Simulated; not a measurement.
Trial structure of Si5F, not yet relaxed:

```cif
data_structure
_symmetry_space_group_name_H-M 'P6/mmm'
_symmetry_Int_Tables_number 191
_cell_length_a 5.0597
_cell_length_b 5.0597
_cell_length_c 4.0996
_cell_angle_alpha 90.000
_cell_angle_beta 90.000
_cell_angle_gamma 120.000
_cell_volume 90.89
loop_
_atom_site_label
_atom_site_type_symbol
_atom_site_symmetry_multiplicity
_atom_site_Wyckoff_symbol
_atom_site_fract_x
_atom_site_fract_y
_atom_site_fract_z
_atom_site_occupancy
Si1 Si 3 g 0.00000 0.50000 0.50000 1
Si2 Si 2 c 0.33333 0.66667 0.00000 1
F1 F 1 a 0.00000 0.00000 0.00000 1
```

The calculation used DFT PBE, scalar-relativistic, plane waves, PAW. Cutoff 420 eV; k points 6×6×4 on the computed 6-atom cell (Γ-centred); Gaussian smearing, width 0.10 eV; no spin polarisation.

Formation energies are uncorrected and refer to the elements' standard structures at the same level (F₂ as a molecule).

Problem. Estimate its pressure, forces and energy as it stands.

Solution. The pressure is 2.8 GPa (the mean over three directions, positive in compression), the largest force is 0.00 eV/Å (symmetry fixes the atoms), and the energy is +0.18 eV/atom against the elements. The shortest distance is 2.52 Å.

Problem. Is it a good guess?

Solution. A fair one: relaxing gains under 0.1 eV/atom (the start's value is from the coarse mesh, so the gain is rough) in 11 ionic steps and ends at +0.12 eV/atom on the finer mesh. The symmetry stays P6/mmm (No. 191). The volume per atom grows by 1.8 %, from 15.1 to 15.4 Å³. The shortest distance goes from 2.52 Å (Si–Si) to 2.43 Å (Si–Si). The ratio c/a of the conventional cell changes by a factor of 1.15. Conventional cell: a = 4.854 Å, c = 4.534 Å. Si on a site of symmetry mmm is surrounded by 4 Si at 2.43 Å and 4 Si at 2.67 Å; Si on a site of symmetry -6m2 has 9 Si at 2.67–2.80 Å and 3 F at 2.80 Å; F has 6 Si at 2.80 Å (long contacts).

The last run used a 12×12×10 mesh (in the run's order of axes) for its 6-atom cell and Gaussian smearing of 0.10 eV. The relaxation can't lower the symmetry of the start, and the grade says only how near the guess is to its own end. Symmetry constrained the relaxation, so the result can be a saddle point. Another cell of Si5F relaxed alike, in Cmm2, lies 297 meV/atom lower, so this cell isn't the stable form at this level.

Wall times with 6 atoms in the input, where recorded: PBE single point (3 runs), 1.8 to 6.6 s each; PBE cell relaxation (2 runs), 92 s to 3.2 min each. They ran on one thread of Intel Xeon Platinum 8488C (Sapphire Rapids). Launch command: `dft run input.yaml --threads 1 --pin off --max-ram 2560MiB --backend cpu --events-out ev --progress --plain --runs-dir out`. The times give a sense of scale, and aren't a controlled comparison. The hosts were shared with other jobs. The program was a development build.
